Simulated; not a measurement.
Y3InN4 as one 8-atom ordering (P-6m2) on the wurtzite lattice (it has left that coordination) at its r2SCAN geometry, run in a PAW code at 3 levels of theory. Values at 0 K without nuclear motion; no magnetic order is allowed, and the phase may be a hypothetical one.

The PBE+SOC input:
```yaml
crystal:
  lattice:
    - [3.9723964827, 0.0, 0.0]
    - [-1.9861982414, 3.4401962679, 0.0]
    - [0.0, 0.0, 9.6933010123]
  atoms:
    - { symbol: In, position: [0.3333333333, 0.6666666667, -0.03125] }
    - { symbol: "Y", position: [0.3333333333, 0.6666666667, 0.46875] }
    - { symbol: "Y", position: [0.6666666667, 0.3333333333, 0.2120260012] }
    - { symbol: "Y", position: [0.6666666667, 0.3333333333, 0.7254739988] }
    - { symbol: "N", position: [0.3333333333, 0.6666666667, 0.2182681887] }
    - { symbol: "N", position: [0.3333333333, 0.6666666667, 0.7192318112] }
    - { symbol: "N", position: [0.6666666667, 0.3333333333, 0.46875] }
    - { symbol: "N", position: [0.6666666667, 0.3333333333, 0.96875] }
kpoints:
  mp_grid: { grid: [12, 12, 4] }
  band_path:
    path:
      - [0.0, 0.0, 0.0]
      - [0.5, 0.0, 0.0]
      - [0.3333333333, 0.3333333333, 0.0]
      - [0.0, 0.0, 0.5]
      - [0.5, 0.0, 0.5]
      - [0.3333333333, 0.3333333333, 0.5]
    npoints: 1
hamiltonian:
  xc: pbe
scf:
  occupations: { method: fermi_dirac, width: 0.02 }
  n_extra_bands: 12
magnetization:
  noncollinear: true
  spin_orbit: true
output:
  forces: true
  stress: true
  eigenvalues: true
```

Main results, then, where recorded, the levels near the gap in eV from the Fermi energy (columns number the bands from 0), one row a point of the path (Γ, M, K, A, L, H):
```
Crystal: 8 atoms, lattice volume = 132.467 Å³
Symmetry: 12 space group operations + 12 with time reversal
Magnetic group: BNS 187.210 (UNI 1440)
```
```
Basis set: ecut = 420 eV, 2601 PW (Γ)
Bands: 78, of which v1, the nominal top of the filled ones, is band 66 counted from 1 (65 counted from 0)
k-points: 57 of 576 (time reversal used)
Free energy (F): -18693.145541 eV
Fermi energy:    10.170391 eV
--- Forces (eV/Å), atoms counted from 1 ---
  atom   1  In      0.00000      0.00000      0.00000
  atom   2  Y       0.00000      0.00000      0.00000
  atom   3  Y       0.00000      0.00000    -0.01911
  atom   4  Y       0.00000      0.00000      0.01911
  atom   5  N       0.00000      0.00000      0.16594
  atom   6  N       0.00000      0.00000    -0.16594
  atom   7  N       0.00000      0.00000      0.00000
  atom   8  N       0.00000      0.00000      0.00000
--- Stress (GPa, compression-positive) ---
        1.503191       0.000000       0.000000
        0.000000       1.503191       0.000000
        0.000000       0.000000       1.837255
  P = ⅓ Tr σ = 1.6145 GPa (16.145 kbar)
```
```tsv
band_60	band_61	band_62	band_63	band_64	band_65	band_66	band_67	band_68	band_69	band_70	band_71
-1.743	-1.743	-1.729	-1.729	-0.381	-0.381	0.374	0.374	2.716	2.716	3.289	3.289
-1.238	-1.238	-1.057	-1.057	-0.797	-0.797	2.071	2.071	2.660	2.660	2.793	2.793
-1.338	-1.333	-1.043	-1.034	-0.494	-0.488	1.439	1.442	1.717	1.717	2.234	2.271
-1.802	-1.802	-1.784	-1.784	-1.702	-1.702	1.249	1.249	2.315	2.315	3.836	3.836
-1.221	-1.221	-0.944	-0.944	-0.859	-0.859	1.920	1.920	2.758	2.758	3.021	3.021
-1.448	-1.354	-0.783	-0.780	-0.646	-0.642	1.718	1.723	1.789	1.808	2.585	2.595
```

PBE+SOC gives a direct gap of 0.75 eV at Γ.

r2SCAN. Against the first input these blocks differ (the band path and keys that only write files left aside):
```yaml
hamiltonian:
  xc: r2scan
scf:
  occupations: { method: fixed }
  n_extra_bands: 6
```
(magnetization left out)

```
Basis set: ecut = 500 eV, 3389 PW (Γ)
Bands: 39, of which v1, the nominal top of the filled ones, is band 33 counted from 1 (32 counted from 0)
k-points: 57 of 576 (time reversal used)
Free energy (F): -18741.341735 eV
Fermi energy:    9.602152 eV
--- Forces (eV/Å), atoms counted from 1 ---
  atom   1  In      0.00000      0.00000      0.00000
  atom   2  Y       0.00000      0.00000      0.00000
  atom   3  Y       0.00000      0.00000    -0.00384
  atom   4  Y       0.00000      0.00000      0.00384
  atom   5  N       0.00000      0.00000      0.00644
  atom   6  N       0.00000      0.00000    -0.00644
  atom   7  N       0.00000      0.00000      0.00000
  atom   8  N       0.00000      0.00000      0.00000
--- Stress (GPa, compression-positive) ---
        0.000653       0.000000       0.000000
        0.000000       0.000653       0.000000
        0.000000       0.000000       0.015991
  P = ⅓ Tr σ = 0.0058 GPa (0.058 kbar)
```
```tsv
band_30	band_31	band_32	band_33	band_34	band_35
-1.356	-1.356	0.000	1.075	3.518	4.088
-0.857	-0.688	-0.412	2.861	3.501	3.588
-0.941	-0.673	-0.109	2.207	2.469	3.014
-1.406	-1.406	-1.302	1.901	3.104	4.749
-0.849	-0.543	-0.474	2.714	3.548	3.869
-0.999	-0.366	-0.259	2.474	2.561	3.360
```

r2SCAN gives a direct gap of 1.07 eV at Γ. The mean stress is close to zero (0.01 GPa).

Problem. In the first input these blocks are replaced (the band path and keys that only write files left aside):
```yaml
kpoints:
  mp_grid: { grid: [6, 6, 2] }
hamiltonian:
  xc: hse06
scf:
  occupations: { method: fixed }
  n_extra_bands: 6
```
(magnetization left out)
What comes out?

Solution.
```
Basis set: ecut = 420 eV, 2601 PW (Γ)
Bands: 39, of which v1, the nominal top of the filled ones, is band 33 counted from 1 (32 counted from 0)
k-points: 14 of 72 (time reversal used)
Exchange kernel: α = 0.2500, screened, ω = 0.2079 Å⁻¹, Wigner–Seitz truncation, v(0) = 1046.0213 eV·Å³, q-mesh 6×6×2
hybrid outer 1: dexx = +3.853e-2 eV, tail = 5.23e-5 eV
hybrid outer 2: dexx = +8.338e-7 eV, tail = 1.44e-8 eV, Δε = 2.98e-3 eV, ΔF = 7.45e-3 eV/Å
Free energy (F): -18700.193966 eV
Fermi energy:    9.105089 eV
--- Forces (eV/Å), atoms counted from 1 ---
  atom   1  In      0.00000      0.00000      0.00000
  atom   2  Y       0.00000      0.00000      0.00000
  atom   3  Y       0.00000      0.00000      0.01534
  atom   4  Y       0.00000      0.00000    -0.01534
  atom   5  N       0.00000      0.00000    -0.04373
  atom   6  N       0.00000      0.00000      0.04373
  atom   7  N       0.00000      0.00000      0.00000
  atom   8  N       0.00000      0.00000      0.00000
--- Stress (GPa, compression-positive) ---
       -1.191261       0.000000       0.000000
        0.000000      -1.191261       0.000000
        0.000000       0.000000      -1.458182
  P = ⅓ Tr σ = -1.2802 GPa (-12.802 kbar)
```
```tsv
band_30	band_31	band_32	band_33	band_34	band_35
-1.363	-1.363	0.000	1.681	4.147	4.744
-0.949	-0.817	-0.427	3.548	4.258	4.297
-0.905	-0.811	-0.127	2.863	3.145	3.724
-1.414	-1.414	-1.371	2.527	3.689	5.531
-0.946	-0.500	-0.497	3.386	4.253	4.615
-1.084	-0.306	-0.290	3.152	3.243	4.090
```
With HSE06 the gap is 1.68 eV and direct, at Γ. With the atoms held, the mean pressure is -1.3 GPa (compression positive). (The program warns that its thresholds are loose for a hybrid's stress.)

Small level splittings and stresses of the hybrids carry the error of their coarser meshes.

Totals of different functionals, or with and without spin-orbit coupling, can't be compared.

Only the levels marked +SOC include spin-orbit coupling.

Cost: 6 timed runs behind this (inputs of 8 atoms) took 13 s to 1.8 min of wall time each (median 49 s), on 4 threads of Arm Neoverse V2. Among them: PBE band structure, 13 s; r2SCAN single point, 20 s; r2SCAN relaxation, 31 s; PBE relaxation, 73 s; HSE06 single point, 1.8 min. Launch command: `dft run input.yaml --threads 4 --pin off --max-ram 6451MiB --backend cpu --events-out ev --progress --plain --runs-dir out`. The times give a sense of scale, and aren't a controlled comparison. The hosts were shared with other jobs. The program was a development build.
